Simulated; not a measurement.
Level of theory: DFT PBE, scalar-relativistic, plane waves, PAW. All cells share a 420 eV cutoff and Γ-centred k meshes spaced at most about 0.3 Å⁻¹ (about 0.25 or finer for metals, 2π included). No spin polarisation in the final relaxations.

Temperature and zero-point effects are left out. All come from trial cells, and lower structures may exist.

Question: These unrelaxed guesses for MgBe₂SeS₂ are each relaxed within their symmetry. Order them by the energy at which they end, lowest first.
A.

```cif
data_structure
_symmetry_space_group_name_H-M 'P-4m2'
_symmetry_Int_Tables_number 115
_cell_length_a 4.1025
_cell_length_b 4.1025
_cell_length_c 6.8470
_cell_angle_alpha 90.000
_cell_angle_beta 90.000
_cell_angle_gamma 90.000
_cell_volume 115.24
loop_
_atom_site_label
_atom_site_type_symbol
_atom_site_symmetry_multiplicity
_atom_site_Wyckoff_symbol
_atom_site_fract_x
_atom_site_fract_y
_atom_site_fract_z
_atom_site_occupancy
Mg1 Mg 1 a 0.00000 0.00000 0.00000 1
Be1 Be 2 g 0.50000 0.00000 0.31821 1
Se1 Se 1 b 0.50000 0.50000 0.00000 1
S1 S 2 g 0.50000 0.00000 0.82913 1
```

B.

```cif
data_structure
_symmetry_space_group_name_H-M 'P4/mmm'
_symmetry_Int_Tables_number 123
_cell_length_a 3.9039
_cell_length_b 3.9039
_cell_length_c 8.5508
_cell_angle_alpha 90.000
_cell_angle_beta 90.000
_cell_angle_gamma 90.000
_cell_volume 130.32
loop_
_atom_site_label
_atom_site_type_symbol
_atom_site_symmetry_multiplicity
_atom_site_Wyckoff_symbol
_atom_site_fract_x
_atom_site_fract_y
_atom_site_fract_z
_atom_site_occupancy
Mg1 Mg 1 b 0.00000 0.00000 0.50000 1
Be1 Be 2 h 0.50000 0.50000 0.15958 1
Se1 Se 1 d 0.50000 0.50000 0.50000 1
S1 S 2 e 0.00000 0.50000 0.50000 1
```

C.

```cif
data_structure
_symmetry_space_group_name_H-M 'P4/mmm'
_symmetry_Int_Tables_number 123
_cell_length_a 4.1492
_cell_length_b 4.1492
_cell_length_c 5.5760
_cell_angle_alpha 90.000
_cell_angle_beta 90.000
_cell_angle_gamma 90.000
_cell_volume 95.99
loop_
_atom_site_label
_atom_site_type_symbol
_atom_site_symmetry_multiplicity
_atom_site_Wyckoff_symbol
_atom_site_fract_x
_atom_site_fract_y
_atom_site_fract_z
_atom_site_occupancy
Mg1 Mg 1 b 0.00000 0.00000 0.50000 1
Be1 Be 2 f 0.00000 0.50000 0.00000 1
Se1 Se 1 a 0.00000 0.00000 0.00000 1
S1 S 2 h 0.50000 0.50000 0.26658 1
```

D.

```cif
data_structure
_symmetry_space_group_name_H-M 'P4/mmm'
_symmetry_Int_Tables_number 123
_cell_length_a 4.3547
_cell_length_b 4.3547
_cell_length_c 5.8552
_cell_angle_alpha 90.000
_cell_angle_beta 90.000
_cell_angle_gamma 90.000
_cell_volume 111.04
loop_
_atom_site_label
_atom_site_type_symbol
_atom_site_symmetry_multiplicity
_atom_site_Wyckoff_symbol
_atom_site_fract_x
_atom_site_fract_y
_atom_site_fract_z
_atom_site_occupancy
Mg1 Mg 1 b 0.00000 0.00000 0.50000 1
Be1 Be 2 h 0.50000 0.50000 0.25370 1
Se1 Se 1 a 0.00000 0.00000 0.00000 1
S1 S 2 f 0.00000 0.50000 0.00000 1
```

Answer: A (ends in P-4m2, 0 meV/atom), C (ends in P4/mmm, 0.50 eV/atom), B (ends in P4/mmm, 0.86 eV/atom), D (ends in P4/mmm, 0.99 eV/atom).

Weakly bound directions are ill-defined at this level, which has no dispersion term (P-4m2), and this can change margins and order among such cells. A magnetic state wasn't ruled out in cells without spin, among them P4/mmm at 28.5 Å³/atom. Cells relaxed within their symmetry can be saddle points. Some types were kept out of the candidates beforehand, so the set may lack a known form.

Run times: 4 of the runs behind this (PBE cell relaxation; inputs of 6 atoms) needed 73 s to 2.2 min of wall time each, on one thread of Intel Xeon at 2.7 GHz. Launch command: `dft run input.yaml --threads 1 --pin off --max-ram 2560MiB --backend cpu --events-out ev --progress --plain --runs-dir out`. The hosts were shared, so the times are rough. The program was a development build.
